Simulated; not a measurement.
Below is a relaxed structure of TaSeS. The cell was found from a structure generator's guess, not taken from experiment.

The calculation used DFT PBE, scalar-relativistic, plane waves, PAW. Cutoff 420 eV, Γ-centred mesh, Gaussian smearing, no spin polarisation.

Only a and b repeat, and vacuum parts the sheet from its images along c.

```cif
data_structure
_symmetry_space_group_name_H-M 'P 1'
_symmetry_Int_Tables_number 1
_cell_length_a 3.4065
_cell_length_b 3.4065
_cell_length_c 30.5351
_cell_angle_alpha 90.000
_cell_angle_beta 90.000
_cell_angle_gamma 120.000
_cell_volume 306.86
loop_
_atom_site_label
_atom_site_type_symbol
_atom_site_fract_x
_atom_site_fract_y
_atom_site_fract_z
_atom_site_occupancy
Ta1 Ta 0.66667 0.33333 0.29138 1
Se1 Se 0.00000 0.00000 0.34788 1
S1 S 0.00000 0.00000 0.24201 1
```

The zero of energy is the elements' standard structures at the same level; no fitted shifts are applied.

Question: What layer group does it have?

Answer: p3m1 (No. 69). In-plane cell: a = 3.406 Å, b = 3.406 Å, γ = 120.0°, thickness 3.23 Å between the outermost nuclei. Ta at height 1.51 Å has 3 S at 2.48 Å and 3 Se at 2.62 Å; Se at height 3.23 Å has 3 Ta at 2.62 Å; S at height 0.00 Å has 3 Ta at 2.48 Å.

Question: What is its formation energy per atom?

Answer: −0.94 eV/atom. Whether it is stable depends on the other phases of the system, which aren't compared here.

Question: Is it a metal?

Answer: Yes, bands cross the Fermi level on the 18×18×1 mesh.

The last run used an 18×18×1 mesh for its 3-atom cell and Gaussian smearing of 0.10 eV. These runs have no spin–orbit coupling, which can matter for Ta. An odd number of electrons in the primitive cell allows no gap without spin; a larger cell or a magnetic state could open one. The cell is a metal run without spin; a magnetic state may lie lower. The reference forms of S and Se are held partly by dispersion forces, which this level lacks. Symmetry constrained the relaxation, so the result can be a saddle point.

Wall time of the runs with 3 atoms in the input, where recorded: PBE single point (3 runs), 9.2 to 34 s each; PBE cell relaxation (2 runs), 68 s to 3.7 min each. They ran on one thread of Arm Neoverse N1. Launch command: `dft run input.yaml --threads 1 --pin off --max-ram 2048MiB --backend cpu --events-out ev --progress --plain --runs-dir out`. Each time covers all that its run computed. The hosts were shared, and the program was a development build.
